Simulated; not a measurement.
## Al₃GaN₄: relaxed-ion elastic tensor

Level of theory: DFT PBE, scalar-relativistic, plane waves, PAW. Plane waves to 420 eV; Γ-centred k mesh 12×12×4; fixed occupations. No spin polarisation.

Equilibrium structure at this level:
```yaml
crystal:
  lattice:
    - [3.15122, 0.00000, 0.00000]
    - [-1.57561, 2.72904, 0.00000]
    - [0.00000, 0.00000, 10.16248]
  atoms:
    - { symbol: Al, position: [0.66667, 0.33333, 0.00222] }
    - { symbol: Al, position: [0.66667, 0.33333, 0.49475] }
    - { symbol: Al, position: [0.00000, 0.00000, 0.24868] }
    - { symbol: Ga, position: [0.00000, 0.00000, 0.74944] }
    - { symbol: N, position: [0.66667, 0.33333, 0.19039] }
    - { symbol: N, position: [0.66667, 0.33333, 0.68284] }
    - { symbol: N, position: [0.00000, 0.00000, 0.43673] }
    - { symbol: N, position: [0.00000, 0.00000, 0.94496] }
```

It was reached by relaxing an invented guess, and it needn't be the stable form of this composition.

Problem. Give the relaxed-ion elastic constants (GPa, Voigt order xx yy zz yz xz xy, on the Cartesian axes of the cell above).

Solution.
C11 = 360.0, C12 = 123.8, C13 = 92.2, C14 = 1.1, C22 = 360.0, C23 = 92.2, C24 = -1.1, C33 = 359.9, C44 = 103.4, C55 = 103.4, C56 = 1.1, C66 = 118.1 GPa; the others vanish.

Problem. Is the crystal stable against homogeneous strain?

Solution. Yes: the least eigenvalue of the tensor is 103.3 GPa.

Problem. And the moduli of a polycrystal (Hill averages)?

Solution. B = 188 GPa, G = 116 GPa, E = 288 GPa, ν = 0.24.

Cost: the PBE elastic-constant run behind this (8 atoms in its input) took 8.8 min (wall time) on 4 threads of Arm Neoverse V2, with a peak memory of 0.88 GiB. Command: `dft run input.yaml --threads 4 --pin off --max-ram 8192MiB --backend cpu --events-out ev --progress --plain --runs-dir out`. The host was shared, and the program was a development build.
